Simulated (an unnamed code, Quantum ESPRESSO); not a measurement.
# Mode couplings of BeCo in the Bh ordering in a second program, part 2 of 6

Each step names its level of theory.

So far. Step 2 (Tight relaxation): The largest force is now zero by symmetry and the largest stress component 0.0050 GPa. Step 3 (Ground state with pw.x): With these potentials, mesh and smearing the cell is at -0.45 GPa. The relaxed cell has a = 2.441, c = 3.525 Å (conventional setting).

The structure was built from a prototype and need not be the compound's stable phase.

### 4. Phonons and couplings with ph.x: Fermi–Dirac smearing of 0.1 eV

Level of this step: DFT PBE, scalar-relativistic, plane waves, GBRV ultrasoft pseudopotentials (Quantum ESPRESSO).

ph.x gives each mode's frequency and linewidth; λ of a mode follows from Gaussian double-delta sums over the k mesh, here at four widths.

File ph.in:

```
phonons and couplings
 &inputph
    prefix='x',
    outdir='./tmp',
    tr2_ph=1.0d-15,
    fildyn='x.dyn',
    fildvscf='dvscf',
    ldisp=.true.,
    nq1=2,
    nq2=2,
    nq3=2,
    electron_phonon='simple',
    el_ph_ngauss=0,
    el_ph_sigma=0.00734986,
    el_ph_nsigma=4,
    alpha_mix(1)=0.5,
    amass(1)=9.0122,
    amass(2)=58.9332,
 /
```

On the command line:

```
$ OMP_NUM_THREADS=1 mpirun -n 4 ph.x -nk 4 -in ph.in > ph.x.log
```

The log of the run:

```text
[banner, memory and clock lines left out]
Program PHONON v.7.5

     ./tmp/x.save/

     IMPORTANT: XC functional enforced from input :
     Exchange-correlation= PBE
                           (   1   4   3   4   0   0   0)
     Any further DFT definition will be discarded
     Please, verify this is what you really want

     G-vector sticks info

     Check: negative core charge=   -0.000028
     Reading collected, re-writing distributed wavefunctions in ./tmp/

     Dynamical matrices for ( 2, 2, 2)  uniform grid of q-points
     (   4 q-points):
       N         xq(1)         xq(2)         xq(3)
       1   0.000000000   0.000000000   0.000000000
       2   0.000000000   0.000000000  -0.346161314
       3   0.000000698  -0.577350269   0.000000000
       4   0.000000698  -0.577350269  -0.346161314

     Number and degeneracy of irreps per q-point
       N         xq(1)         xq(2)         xq(3)   N irreps
Eigenvectors exchange needed    1    3
Eigenvectors exchange needed    3    4
       1   0.000000000   0.000000000   0.000000000       4
        2   2   1   1
       2   0.000000000   0.000000000  -0.346161314       4
        1   1   2   2
       3   0.000000698  -0.577350269   0.000000000       6
     No degeneracy
       4   0.000000698  -0.577350269  -0.346161314       6
     No degeneracy

     Saving dvscf to file. Distribute only q points, not irreducible representations.

     Calculation of q =    0.0000000   0.0000000   0.0000000

     phonons and couplings

     bravais-lattice index     =            0
     lattice parameter (alat)  =       4.6121  a.u.
     unit-cell volume          =     122.7210 (a.u.)^3
     number of atoms/cell      =            2
     number of atomic types    =            2
     kinetic-energy cut-off    =      52.0000  Ry
     charge density cut-off    =     416.0000  Ry
     convergence threshold     =      1.0E-15
     beta                      =       0.5000
     number of iterations used =            4
     Exchange-correlation= PBE
                           (   1   4   3   4   0   0   0)

     celldm(1)=    4.61210  celldm(2)=    0.00000  celldm(3)=    0.00000
     celldm(4)=    0.00000  celldm(5)=    0.00000  celldm(6)=    0.00000

     crystal axes: (cart. coord. in units of alat)
               a(1) = (  1.0000  0.0000  0.0000 )
               a(2) = ( -0.5000  0.8660  0.0000 )
               a(3) = (  0.0000  0.0000  1.4444 )

     reciprocal axes: (cart. coord. in units 2 pi/alat)
               b(1) = (  1.0000  0.5774 -0.0000 )
               b(2) = ( -0.0000  1.1547  0.0000 )
               b(3) = (  0.0000 -0.0000  0.6923 )

     Atoms inside the unit cell:

     Cartesian axes

     site n.  atom      mass           positions (alat units)
        1  Be      9.0122   tau(    1) = (   -0.00000    0.57735    0.36110  )
        2  Co     58.9332   tau(    2) = (    0.50000    0.28868    1.08331  )

     Computing dynamical matrix for
                    q = (   0.0000000   0.0000000   0.0000000 )

      7 Sym.Ops. (with q -> -q+G )

     G cutoff =  224.1462  (  17485 G-vectors)     FFT grid: ( 30, 30, 48)
     G cutoff =  112.0731  (   6235 G-vectors)  smooth grid: ( 24, 24, 32)

     number of k points=   144  Fermi-Dirac smearing, width (Ry)=  0.0073

     PseudoPot. # 1 for Be read from file:
     ./pseudo/Be.upf
     Pseudo is Ultrasoft, Zval =  4.0
     Using radial grid of  769 points,  6 beta functions with:
                l(1) =   0
                l(2) =   0
                l(3) =   0
                l(4) =   1
                l(5) =   1
                l(6) =   2
     Q(r) pseudized with 10 coefficients,  rinner =    1.000   1.000   1.000
                                                       1.000   1.000

     PseudoPot. # 2 for Co read from file:
     ./pseudo/Co.upf
     Pseudo is Ultrasoft + core correction, Zval = 17.0
     Using radial grid of  863 points,  6 beta functions with:
                l(1) =   0
                l(2) =   0
                l(3) =   1
                l(4) =   1
                l(5) =   2
                l(6) =   2
     Q(r) pseudized with  8 coefficients,  rinner =    1.200   1.200   1.200
                                                       1.200   1.200

     Mode symmetry, C_3h (-6)   point group:

     Atomic displacements:
     There are    4 irreducible representations

     Representation     1      2 modes -  To be done

     Representation     2      2 modes -  To be done

     Representation     3      1 modes -  To be done

     Representation     4      1 modes -  To be done

     Alpha used in Ewald sum =   2.8000

     Representation #   1 modes #   1   2

     Self-consistent Calculation

     Pert. #  1: Fermi energy shift (Ry) =     5.7824E-19     0.0000E+00
     Pert. #  2: Fermi energy shift (Ry) =     2.8912E-19     0.0000E+00

      thresh= 1.000E-02 alpha_mix =  0.500 |ddv_scf|^2 =  1.378E-05

     Pert. #  1: Fermi energy shift (Ry) =     5.7824E-19     0.0000E+00
     Pert. #  2: Fermi energy shift (Ry) =    -2.8912E-19     0.0000E+00

      thresh= 3.712E-04 alpha_mix =  0.500 |ddv_scf|^2 =  1.108E-06

     Pert. #  1: Fermi energy shift (Ry) =     2.1684E-19     0.0000E+00
     Pert. #  2: Fermi energy shift (Ry) =     2.1684E-19     0.0000E+00

      thresh= 1.053E-04 alpha_mix =  0.500 |ddv_scf|^2 =  1.165E-09

     Pert. #  1: Fermi energy shift (Ry) =     2.1684E-19     0.0000E+00
     Pert. #  2: Fermi energy shift (Ry) =     1.4456E-19     0.0000E+00

      thresh= 3.414E-06 alpha_mix =  0.500 |ddv_scf|^2 =  4.013E-11

     Pert. #  1: Fermi energy shift (Ry) =     2.1684E-19     0.0000E+00
     Pert. #  2: Fermi energy shift (Ry) =     1.0842E-19     0.0000E+00

      thresh= 6.335E-07 alpha_mix =  0.500 |ddv_scf|^2 =  2.301E-12

     Pert. #  1: Fermi energy shift (Ry) =     2.8912E-19     0.0000E+00
     Pert. #  2: Fermi energy shift (Ry) =     2.5298E-19     0.0000E+00

      thresh= 1.517E-07 alpha_mix =  0.500 |ddv_scf|^2 =  6.176E-14

     Pert. #  1: Fermi energy shift (Ry) =     2.8912E-19     0.0000E+00
     Pert. #  2: Fermi energy shift (Ry) =     0.0000E+00     0.0000E+00

      thresh= 2.485E-08 alpha_mix =  0.500 |ddv_scf|^2 =  6.698E-15

     Pert. #  1: Fermi energy shift (Ry) =     3.6140E-19     0.0000E+00
     Pert. #  2: Fermi energy shift (Ry) =    -2.1684E-19     0.0000E+00

      thresh= 8.184E-09 alpha_mix =  0.500 |ddv_scf|^2 =  2.181E-17

     End of self-consistent calculation

     Convergence has been achieved

     Representation #   2 modes #   3   4

     Self-consistent Calculation

[...]
thresh= 1.000E-02 alpha_mix =  0.500 |ddv_scf|^2 =  3.290E-07

[...]
1.200   1.200

     atomic species   valence    mass     pseudopotential
     Be                4.00     9.01220     Be( 1.00)
     Co               17.00    58.93320     Co( 1.00)

     Starting magnetic structure
     atomic species   magnetization
     Be             -0.003
     Co              0.008

      6 Sym. Ops. (no inversion) found

   Cartesian axes

     site n.     atom                  positions (alat units)
         1        Be     tau(   1) = (  -0.0000007   0.5773503   0.3611033  )
         2        Co     tau(   2) = (   0.4999997   0.2886757   1.0833100  )

     number of k points=   416  Fermi-Dirac smearing, width (Ry)=  0.0073

     Number of k-points >= 100: set verbosity='high' to print them.

     Dense  grid:    17485 G-vectors     FFT dimensions: (  30,  30,  48)

     Smooth grid:     6235 G-vectors     FFT dimensions: (  24,  24,  32)

     Check: negative core charge=   -0.000028

     The potential is recalculated from file :
     ./tmp/_ph0/x.q_4/x.save/charge-density

     Starting wfcs are   18 atomic +    2 random wfcs

     Band Structure Calculation
     Davidson diagonalization with overlap

     ethr =  4.76E-11,  avg # of iterations = 11.7

     End of band structure calculation

     Number of k-points >= 100: set verbosity='high' to print the bands.

     the Fermi energy is    14.3184 ev

     Writing config to output data dir ./tmp/_ph0/x.q_4/x.save/ :
     XML data file

     phonons and couplings

     bravais-lattice index     =            0
     lattice parameter (alat)  =       4.6121  a.u.
     unit-cell volume          =     122.7210 (a.u.)^3
     number of atoms/cell      =            2
     number of atomic types    =            2
     kinetic-energy cut-off    =      52.0000  Ry
     charge density cut-off    =     416.0000  Ry
     convergence threshold     =      1.0E-15
     beta                      =       0.5000
     number of iterations used =            4
     Exchange-correlation= PBE
                           (   1   4   3   4   0   0   0)

     celldm(1)=    4.61210  celldm(2)=    0.00000  celldm(3)=    0.00000
     celldm(4)=    0.00000  celldm(5)=    0.00000  celldm(6)=    0.00000

     crystal axes: (cart. coord. in units of alat)
               a(1) = (  1.0000  0.0000  0.0000 )
               a(2) = ( -0.5000  0.8660  0.0000 )
               a(3) = (  0.0000  0.0000  1.4444 )

     reciprocal axes: (cart. coord. in units 2 pi/alat)
               b(1) = (  1.0000  0.5774 -0.0000 )
               b(2) = ( -0.0000  1.1547  0.0000 )
               b(3) = (  0.0000 -0.0000  0.6923 )

     Atoms inside the unit cell:

     Cartesian axes

     site n.  atom      mass           positions (alat units)
        1  Be      9.0122   tau(    1) = (   -0.00000    0.57735    0.36110  )
        2  Co     58.9332   tau(    2) = (    0.50000    0.28868    1.08331  )

     Computing dynamical matrix for
                    q = (   0.0000007  -0.5773503  -0.3461613 )

      3 Sym.Ops. (with q -> -q+G )

     G cutoff =  224.1462  (  17485 G-vectors)     FFT grid: ( 30, 30, 48)
     G cutoff =  112.0731  (   6235 G-vectors)  smooth grid: ( 24, 24, 32)

     number of k points=   832  Fermi-Dirac smearing, width (Ry)=  0.0073

     PseudoPot. # 1 for Be read from file:
     ./pseudo/Be.upf
     Pseudo is Ultrasoft, Zval =  4.0
     Using radial grid of  769 points,  6 beta functions with:
[...]
l(5) =   1
                l(6) =   2
     Q(r) pseudized with 10 coefficients,  rinner =    1.000   1.000   1.000
                                                       1.000   1.000

     PseudoPot. # 2 for Co read from file:
     ./pseudo/Co.upf
     Pseudo is Ultrasoft + core correction, Zval = 17.0
     Using radial grid of  863 points,  6 beta functions with:
                l(1) =   0
                l(2) =   0
                l(3) =   1
                l(4) =   1
                l(5) =   2
                l(6) =   2
     Q(r) pseudized with  8 coefficients,  rinner =    1.200   1.200   1.200
                                                       1.200   1.200

     Atomic displacements:
     There are    6 irreducible representations

     Representation     1      1 modes -  To be done

     Representation     2      1 modes -  To be done

     Representation     3      1 modes -  To be done

     Representation     4      1 modes -  To be done

     Representation     5      1 modes -  To be done

     Representation     6      1 modes -  To be done

     Alpha used in Ewald sum =   2.8000

     Representation #   1 mode #   1

     Self-consistent Calculation

[...]
End of self-consistent calculation

     Convergence has been achieved

     Representation #   2 mode #   2

     Self-consistent Calculation

[...]
End of self-consistent calculation

     Convergence has been achieved

     Representation #   3 mode #   3

     Self-consistent Calculation

[...]
End of self-consistent calculation

     Convergence has been achieved

     Representation #   4 mode #   4

     Self-consistent Calculation

[...]
End of self-consistent calculation

     Convergence has been achieved

     Representation #   5 mode #   5

     Self-consistent Calculation

[...]
End of self-consistent calculation

     Convergence has been achieved

     Representation #   6 mode #   6

     Self-consistent Calculation

[...]
thresh= 1.416E-04 alpha_mix =  0.500 |ddv_scf|^2 =  1.092E-04

      thresh= 1.045E-03 alpha_mix =  0.500 |ddv_scf|^2 =  1.247E-07

      thresh= 3.531E-05 alpha_mix =  0.500 |ddv_scf|^2 =  3.014E-10

      thresh= 1.736E-06 alpha_mix =  0.500 |ddv_scf|^2 =  1.735E-10

      thresh= 1.317E-06 alpha_mix =  0.500 |ddv_scf|^2 =  6.768E-12

      thresh= 2.601E-07 alpha_mix =  0.500 |ddv_scf|^2 =  7.876E-15

      thresh= 8.875E-09 alpha_mix =  0.500 |ddv_scf|^2 =  7.717E-15

      thresh= 8.784E-09 alpha_mix =  0.500 |ddv_scf|^2 =  7.612E-17

     End of self-consistent calculation

     Convergence has been achieved

     Number of q in the star =    3
     List of q in the star:
          1   0.000000698  -0.577350269  -0.346161314
          2  -0.500000349   0.288674530  -0.346161314
          3   0.499999651   0.288675739  -0.346161314

     Diagonalizing the dynamical matrix

     q = (    0.000000698  -0.577350269  -0.346161314 )

 **************************************************************************
     freq (    1) =       5.824717 [THz] =     194.291634 [cm-1]
     freq (    2) =       6.938659 [THz] =     231.448764 [cm-1]
     freq (    3) =       7.095808 [THz] =     236.690665 [cm-1]
     freq (    4) =      11.586846 [THz] =     386.495590 [cm-1]
     freq (    5) =      13.642686 [THz] =     455.071017 [cm-1]
     freq (    6) =      17.183900 [THz] =     573.193199 [cm-1]
 **************************************************************************

     Gaussian Broadening:   0.007 Ry, ngauss=   0
     DOS =  8.737586 states/spin/Ry/Unit Cell at Ef= 14.247315 eV
     double delta at Ef = 59.661668
[...]
Gaussian Broadening:   0.015 Ry, ngauss=   0
     DOS =  8.017556 states/spin/Ry/Unit Cell at Ef= 14.296843 eV
     double delta at Ef = 71.866896
[...]
Gaussian Broadening:   0.022 Ry, ngauss=   0
     DOS =  8.959016 states/spin/Ry/Unit Cell at Ef= 14.339586 eV
     double delta at Ef =117.158593
[...]
lambda(    5)=  0.0026   gamma=    4.07 GHz
     lambda(    6)=  0.0043   gamma=   10.92 GHz

     Gaussian Broadening:   0.029 Ry, ngauss=   0
     DOS = 10.239370 states/spin/Ry/Unit Cell at Ef= 14.367858 eV
     double delta at Ef =172.205371
     lambda(    1)=  0.0329   gamma=   10.91 GHz
     lambda(    2)=  0.0143   gamma=    6.75 GHz
     lambda(    3)=  0.1417   gamma=   69.74 GHz
     lambda(    4)=  0.0021   gamma=    2.71 GHz
     lambda(    5)=  0.0040   gamma=    7.27 GHz
     lambda(    6)=  0.0057   gamma=   16.51 GHz
```

This step gave:

* highest frequency, solved or plainly interpolated: 591.1 cm⁻¹
* omega log against width: 21.16, 22.44, 24.53, 26.02 meV, at widths 0.1 to 0.4 eV

As ph.x prints them, no sum rule imposed; at the zone centre the sum is no linewidth. Double-delta sums:

```
q1   q2   q3  star  mode  omega (meV)  lambda_q, sigma 0.1 eV  lambda_q, sigma 0.2 eV  lambda_q, sigma 0.3 eV  lambda_q, sigma 0.4 eV  half width at sigma 0.2 (meV)
 0    0    0     1     1       0.6553                       0                       0                       0                       0                        4.14e-5
 0    0    0     1     2       0.6553                       0                       0                       0                       0                        4.14e-5
 0    0    0     1     3         1.68                       0                       0                       0                       0                              0
 0    0    0     1     4        40.82                  0.2404                  0.0851                  0.0486                  0.0334                         0.2625
 0    0    0     1     5        40.82                  0.2404                  0.0851                  0.0486                  0.0334                         0.2625
 0    0    0     1     6        69.56                       0                 5.00e-4                   0.004                  0.0094                       0.004136
 0    0  0.5     1     1        16.46                  0.0397                  0.0182                  0.0135                  0.0135                       0.009098
 0    0  0.5     1     2        16.46                  0.0397                  0.0182                  0.0135                  0.0135                       0.009098
 0    0  0.5     1     3        28.51                  0.0043                  0.0021                  0.0043                  0.0075                       0.003184
 0    0  0.5     1     4        38.52                  0.0082                  0.0061                  0.0055                  0.0059                        0.01667
 0    0  0.5     1     5        38.52                  0.0082                  0.0061                  0.0055                  0.0059                        0.01667
 0    0  0.5     1     6        73.29                   0.142                  0.0749                  0.0508                  0.0436                         0.7448
 0  0.5    0     3     1        16.38                   3.695                  0.8885                  0.4184                  0.3158                         0.4411
 0  0.5    0     3     2        27.11                   0.002                  0.0077                  0.0151                  0.0239                        0.01046
 0  0.5    0     3     3        35.28                  0.1486                  0.0602                  0.0798                  0.1053                         0.1388
 0  0.5    0     3     4        45.64                  0.1264                   0.032                  0.0173                   0.015                         0.1235
 0  0.5    0     3     5        56.37                  0.6907                  0.1698                  0.0914                  0.0803                         0.9987
 0  0.5    0     3     6         70.8                  0.0027                  0.0019                  0.0026                  0.0038                        0.01754
 0  0.5  0.5     3     1        24.09                  0.0047                  0.0125                  0.0233                  0.0329                         0.0134
 0  0.5  0.5     3     2         28.7                  0.0084                  0.0094                    0.01                  0.0143                        0.01435
 0  0.5  0.5     3     3        29.35                  0.0961                  0.1256                  0.1309                  0.1417                         0.2003
 0  0.5  0.5     3     4        47.92                 3.00e-4                 4.00e-4                  0.0012                  0.0021                       0.001737
 0  0.5  0.5     3     5        56.42                 2.00e-4                 6.00e-4                  0.0026                   0.004                       0.003763
 0  0.5  0.5     3     6        71.07                  0.0017                  0.0033                  0.0043                  0.0057                        0.03106
```

Mean over the q mesh without its centre; few wavevectors enter, so none of the widths can be taken as converged. Coupling constant λ, lambda against Gaussian width:

```
Gaussian width (eV)  coupling constant λ, lambda
              0.100                         2.08
              0.200                        0.580
              0.300                        0.355
              0.400                        0.332
```

λ runs from 2.08 at 0.1 eV to 0.332 at 0.4 eV.

(Continued in part 3 of 6.)

[Logs are printed without paths, hosts, clocks, repeated set-up lines and the standing remarks that a program may print on its own settings, such as how far it seeks lower states.]

[Hosts, paths, dates, database ids (printed as entryN), source tags and the programs' standing remarks are cut or masked in the printed files.]
